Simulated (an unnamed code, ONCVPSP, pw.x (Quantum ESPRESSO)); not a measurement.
**From atom to crystal: ONCV potential for protactinium (Pa)**

protactinium, optimised norm-conserving Vanderbilt (ONCV), made with ONCVPSP 4.0.1.1 (patched build) (PBE, scalar-relativistic). Core [Xe] 4f14 5d10, reference 5f2 6s2 6p6 6d1 7s1 7p1. Waves: 6s+7s: rc 2.00 bohr, ncon 3, nbas 7, qcut 5.1 1/bohr, 2 projectors; 6p+7p: rc 3.25 bohr, ncon 4, nbas 7, qcut 4.7 1/bohr, 3 projectors, debl 2.6 Ha; 6d: rc 3.65 bohr, ncon 4, nbas 8, qcut 3.5 1/bohr, 2 projectors, debl 1.8 Ha; 5f: rc 2.00 bohr, ncon 3, nbas 8, qcut 7.7 1/bohr, 1 projector. Local part: polynomial inside 2.00 bohr (lpopt 2, dvloc0 3 Ha). Core correction: Teter function, fcfact 3.5, rcfact 1.6.

Atomic tests: cutoffs needed: 25 Ha and 27 Ha (the cutoffs (Ha) at which the residual kinetic energy of the hardest occupied pseudo-wave falls to 1 and 0.1 mHa per electron); ghost test: no bound ghost flagged; GHOST(+) flags only above 600 eV; configuration tests: 1 of 4 tests not solved or not reliable.

Crystal test: bcc Pa in pw.x 7.5, no spin, 13³ k-points, Fermi–Dirac smearing 0.01 Ry, cutoffs 65/260 Ry. The reference is all-electron LAPW (unnamed code) with the same functional, mesh and smearing; V0 and B0 come from Birch–Murnaghan fits to the pressures at five volumes. Errors are pseudo minus all-electron; Δ is the rms difference of the E(V) curves that follow from these fits, minima aligned, over ±6 % about the mean V0. Mesh and smearing are coarse, so the numbers serve the comparison and aren't converged zero-temperature values; the lattice is a test structure that the element need not adopt.

```json
{"V (Å³/atom)": "23.947", "P all-electron (GPa)": "4.08", "P pseudo (GPa)": "6.25"}
{"V (Å³/atom)": "24.577", "P all-electron (GPa)": "1.51", "P pseudo (GPa)": "3.46"}
{"V (Å³/atom)": "25.207", "P all-electron (GPa)": "-0.78", "P pseudo (GPa)": "0.97"}
{"V (Å³/atom)": "25.837", "P all-electron (GPa)": "-2.81", "P pseudo (GPa)": "-1.23"}
{"V (Å³/atom)": "26.467", "P all-electron (GPa)": "-4.60", "P pseudo (GPa)": "-3.18"}
```

All-electron: a0 = 3.683 Å (V0 = 24.98 Å³/atom), B0 = 88.9 GPa.

Pseudopotential: mean pressure error (GPa): +1.78; a0 (Å): 3.707; a0 error (%): +0.65; B0 error (%): +0.8; Δ (meV/atom): 9.7. The largest radius (3.65 bohr) exceeds half the bond length (3.02 bohr), so the spheres overlap, which is one possible source of error among others. This is a poor potential for the solid. Atomic configuration tests: 1 of 4 tests not solved or not reliable.

**Question.** At the middle volume, how do free energy and pressure move when the wave cutoff is lowered (ecutrho kept at four times it)?

**Answer.**

| cutoff (Ry) | shift of F (meV/atom) | shift of P (GPa) |
| --- | --- | --- |
| 29 | +3016.4 | -4.42 |
| 39 | +678.7 | -23.84 |
| 52 | +11.6 | -1.07 |

The run at the middle volume (84 k-points, 14 iterations) took about 27 s on one core of a shared host (AMD EPYC 7R43 64-Core Processor, 256 threads, 1004 GiB, load 84).
